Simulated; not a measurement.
The calculation used an electronic-structure code, DFT PBE, scalar-relativistic, plane waves, PAW. Settings: cutoff 420 eV, Γ-centred meshes spaced at most about 0.3 Å⁻¹, and about 0.25 Å⁻¹ or finer for metals (2π included), Gaussian smearing. No spin polarisation in the final relaxations.

These are static total energies at zero pressure.

Two relaxed structures of Zr3SeS2:

A.

```
Zr Se S
1.0
     3.26953    0.00000    0.00000
     0.00000    3.26953    0.00000
     0.00000    0.00000    9.81772
Zr Se S
3 1 2
Direct
  0.50000 0.50000 0.17310
  0.50000 0.50000 0.50000
  0.50000 0.50000 0.82690
  0.00000 0.00000 0.00000
  0.00000 0.00000 0.33616
  0.00000 0.00000 0.66384
```

B.

```
Zr Se S
1.0
     6.36319    0.00000    0.00000
    -3.18159    5.51068    0.00000
     0.00000    0.00000    3.60237
Zr Se S
3 1 2
Direct
  0.50000 0.00000 0.50000
  0.50000 0.50000 0.50000
  0.00000 0.50000 0.50000
  0.00000 0.00000 0.00000
  0.66667 0.33333 0.00000
  0.33333 0.66667 0.00000
```

Problem. Which is lower in energy, and by how much?

Solution. A is lower, by 0.40 eV/atom. A has Se and S ordered on caesium chloride sites, space group P4/mmm (No. 123), 17.5 Å³/atom and no gap on its mesh; B has space group P6/mmm (No. 191), 21.1 Å³/atom and no gap. Counting S or Se atoms around Zr (for each partner element, those within 1.25 times its shortest distance or 1.15 times the sum of covalent radii, where it is the nearest in units of that sum or under 1.3; a plus sign parts groups by distance over the sum of covalent radii), A has Zr 8 and B has Zr 4+4. The denser one is the lower, and pressure would at first widen the difference. Both come from invented guesses. A third cell relaxed alike, in P-6m2, lies 103 meV/atom below the lower of the two.

Cells relaxed within their symmetry can be saddle points.

Run times: 3 of the runs behind this (PBE cell relaxation; inputs of 6 atoms) took 52 s to 2.8 min of wall time each, on one thread of Arm Neoverse V2. Launch command: `dft run input.yaml --threads 1 --pin off --max-ram 2560MiB --backend cpu --events-out ev --progress --plain --runs-dir out`. The hosts were shared, so the times are rough. The program was a development build.
